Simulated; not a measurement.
A 5-atom cell of SrGeO3 built on the cubic perovskite structure (relaxed group Pm-3m) was put through the program (plane waves). It starts from the PBE minimum.

The cell given to it:
```
CELL_PARAMETERS angstrom
3.85564 0.00000 0.00000
0.00000 3.85564 0.00000
0.00000 0.00000 3.85564
ATOMIC_POSITIONS crystal
Sr 0.00000 0.00000 0.00000
Ge 0.50000 0.50000 0.50000
O 0.50000 0.00000 0.50000
O 0.50000 0.50000 0.00000
O 0.00000 0.50000 0.50000
```

What the program printed (shortened):
```
Functional definition: PBEsol
Crystal: 5 atoms, lattice volume = 57.318 Å³
Basis set: ecut = 420 eV, 1141 PW (Γ)
Bands: 26, of which v1, the nominal top of the filled ones, is band 21 counted from 1 (20 counted from 0)
Symmetry: 48 space group operations
Space group: Pm-3m (ITA 221)
k-points: 20 of 216
preconditioner: auto → Resta (q_TF=auto, 2.591 Å⁻¹)  ε∞=3.6  [insulator: Δε(μ)=0.946 eV  σ=0.020 eV  ℏωp=31.0 eV]
SCF 1 converged in 6 iterations: F = -9432.110446 eV  dr2 = 5.51e-8
relax step 1: F+E_penalty+E_count = -9432.11044600 eV  P = -6.404 GPa  Ω = 57.318 Å³
SCF 2 converged in 6 iterations: F = -9432.158973 eV  dr2 = 1.47e-8
relax step 2: F+E_penalty+E_count = -9432.15897337 eV  P = -1.954 GPa  Ω = 55.715 Å³
SCF 3 converged in 5 iterations: F = -9432.165832 eV  dr2 = 1.23e-7
relax step 3: F+E_penalty+E_count = -9432.16583162 eV  P = +0.170 GPa  Ω = 55.039 Å³
SCF 4 converged in 4 iterations: F = -9432.165622 eV  dr2 = 3.50e-9
relax step 4: F+E_penalty+E_count = -9432.16562232 eV  P = -0.009 GPa  Ω = 55.093 Å³
SCF 5 converged in 6 iterations: F = -9432.157401 eV  dr2 = 5.15e-12
relax step 5: F+E_penalty+E_count = -9432.15740112 eV  P = -0.252 GPa  Ω = 55.093 Å³  (SCF on a basis re-selected at this cell)
SCF 6 converged in 4 iterations: F = -9432.157800 eV  dr2 = 8.05e-9
relax step 6: F+E_penalty+E_count = -9432.15780036 eV  P = -0.001 GPa  Ω = 55.017 Å³
SCF 7 converged in 5 iterations: F = -9432.157800 eV  dr2 = 6.34e-12
relax step 7: F+E_penalty+E_count = -9432.15780037 eV  P = -0.006 GPa  Ω = 55.017 Å³  (SCF on a basis re-selected at this cell)
Free energy (F): -9432.157800 eV
Internal energy: -9432.157783 eV  (E = F + TS)
E sigma→0 (E₀):  -9432.157792 eV
Entropy (-TS):   -0.000018 eV (-0.004 meV/atom)
Fermi energy:    10.833872 eV
--- Forces (eV/Å), atoms counted from 1 ---
  atom   1  Sr      0.00000      0.00000      0.00000
  atom   2  Ge      0.00000      0.00000      0.00000
  atom   3  O       0.00000      0.00000      0.00000
  atom   4  O       0.00000      0.00000      0.00000
  atom   5  O       0.00000      0.00000      0.00000
--- Stress (GPa, compression-positive) ---
       -0.006074       0.000000       0.000000
        0.000000      -0.006074       0.000000
        0.000000       0.000000      -0.006074
  P = ⅓ Tr σ = -0.0061 GPa (-0.061 kbar)
--- Relaxed structure (5 steps of the walk, 5 accepted, 2 SCFs on fresh bases) ---
  F+E_penalty+E_count = -9432.15780037 eV
  cell:  # Å, volume = 55.0172 Å³
    - [3.803349, 0.000000, 0.000000]
    - [0.000000, 3.803349, 0.000000]
    - [0.000000, 0.000000, 3.803349]
  atoms:
    - { symbol: Sr, position: [0.000000, 0.000000, 0.000000] }
    - { symbol: Ge, position: [0.500000, 0.500000, 0.500000] }
    - { symbol: O, position: [0.500000, 0.000000, 0.500000] }
    - { symbol: O, position: [0.500000, 0.500000, 0.000000] }
    - { symbol: O, position: [0.000000, 0.500000, 0.500000] }
```

Q: Which of these blocks stood in the input: relax, gw, phonons, dielectric, magnetization (spin_orbit)?

A: relax. The relax steps with a changing cell volume need the relax block with cell.

Q: Which k mesh was typed?

A: 6×6×6, Γ-centred.

Q: How were the bands filled?

A: With smearing of width σ = 0.02 eV (Fermi-Dirac in this run).

Run as `dft run input.yaml --threads 2 --pin off --max-ram 29491MiB --backend cpu --events-out ev --progress --plain --runs-dir out`. Wall time 6.7 s on 2 threads of AMD EPYC 7R13 Processor (Zen 3), with other jobs on the host, load about 1.3 per core; peak host memory 0.37 GiB.

No spin polarisation and no zero-point or thermal motion.
